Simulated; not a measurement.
**Dy5C: competing structures**

Computed with an electronic-structure code, DFT PBE, scalar-relativistic, plane waves, PAW, and for the lanthanide a 4f-in-core norm-conserving potential. Settings: cutoff 630 eV, Γ-centred meshes spaced at most about 0.3 Å⁻¹, and about 0.25 Å⁻¹ or finer for metals (2π included), Gaussian smearing. No spin polarisation.

Energies over the elements count from the elements' standard structures at the same level, with no fitted energy shifts.

All energies are static (0 K, no zero-point motion). Larger cells and other orderings weren't all tried, so the list isn't exhaustive. The reference form of C is held partly by dispersion forces, which this level lacks.

Invented guesses were relaxed alike, and ends that match in structure were merged. ΔE counts from the first row. Coordination counts Dy atoms around C (those within 1.25 times the shortest such distance or 1.15 times the sum of covalent radii, 1.27 where that leaves under three). The ends were matched against large subsets of the Crystallography Open Database and the Materials Project, so a missing match doesn't prove that a structure is unreported.

| # | reached from | type and space group | atoms | Å³/atom | coordination | ΔE (meV/atom) | gap on mesh (eV) | in databases |
| --- | --- | --- | --- | --- | --- | --- | --- | --- |
| 1 | a relaxed cell, shaken at random and relaxed again | I4/m (No. 87) | 6 | 27.5 | C 6 | 0 | 0.00 | no match |
| 2 | random cell | Immm (No. 71) | 6 | 28.5 | C 6 | 107 | 0.00 | no match |
| 3 | BaBi5 type (P2/m), changed on relaxing | Cmmm (No. 65) | 6 | 26.5 | C 4 | 259 | 0.00 | no match |
| 4 | random cell | R-3m (No. 166) | 6 | 25.4 | C 6 | 413 | 0.00 | no match |

The lowest: Space group I4/m (No. 87), tetragonal, a = 8.113 Å, c = 5.008 Å. Around Dy on a site of symmetry m lie 1 C at 2.41 Å and 12 Dy at 3.41–3.79 Å; Dy on a site of symmetry 4/m has 2 C at 2.50 Å, 8 Dy at 3.48 Å and 4 Dy at 3.79 Å; C has 6 Dy at 2.41–2.50 Å. Its energy over the elements is −0.08 eV/atom. A negative formation energy is needed for stability but isn't enough: competing phases decide. An observed structure of this formula, if there is one, may be missing.

```cif
data_structure
_symmetry_space_group_name_H-M 'I4/m'
_symmetry_Int_Tables_number 87
_cell_length_a 8.1127
_cell_length_b 8.1127
_cell_length_c 5.0081
_cell_angle_alpha 90.000
_cell_angle_beta 90.000
_cell_angle_gamma 90.000
_cell_volume 329.61
loop_
_atom_site_label
_atom_site_type_symbol
_atom_site_symmetry_multiplicity
_atom_site_Wyckoff_symbol
_atom_site_fract_x
_atom_site_fract_y
_atom_site_fract_z
_atom_site_occupancy
Dy1 Dy 8 h 0.78527 0.58467 0.50000 1
Dy2 Dy 2 b 0.00000 0.00000 0.50000 1
C1 C 2 a 0.00000 0.00000 0.00000 1
```

The second: Space group Immm (No. 71), orthorhombic, a = 5.033 Å, b = 8.228 Å, c = 8.274 Å. Dy on a site of symmetry m2m has 1 C at 2.38 Å and 9 Dy at 3.37–3.52 Å; Dy on a site of symmetry mm2 is surrounded by 1 C at 2.38 Å and 9 Dy at 3.37–3.52 Å; Dy on a site of symmetry mmm is surrounded by 2 C at 2.52 Å and 8 Dy at 3.46–3.47 Å; around C lie 6 Dy at 2.38–2.52 Å. Counting Dy atoms around C, the first and the second both have C 6. Cells relaxed within their symmetry can be saddle points.

```cif
data_structure
_symmetry_space_group_name_H-M 'Immm'
_symmetry_Int_Tables_number 71
_cell_length_a 5.0326
_cell_length_b 8.2276
_cell_length_c 8.2741
_cell_angle_alpha 90.000
_cell_angle_beta 90.000
_cell_angle_gamma 90.000
_cell_volume 342.60
loop_
_atom_site_label
_atom_site_type_symbol
_atom_site_symmetry_multiplicity
_atom_site_Wyckoff_symbol
_atom_site_fract_x
_atom_site_fract_y
_atom_site_fract_z
_atom_site_occupancy
Dy1 Dy 4 g 0.50000 0.21092 0.50000 1
Dy2 Dy 4 i 0.00000 0.00000 0.71180 1
Dy3 Dy 2 b 0.50000 0.00000 0.00000 1
C1 C 2 a 0.00000 0.00000 0.00000 1
```

Some types were kept out of the candidates beforehand, so the set may lack a known form.

The lanthanide is trivalent by construction, without f bands, f moments or other valences. The reference runs of the other elements, and any phases without the lanthanide, used 420 eV, which shifts energies against them by under 10 meV/atom. The lanthanide's reference is the lowest of its hcp, dhcp and fcc cells.
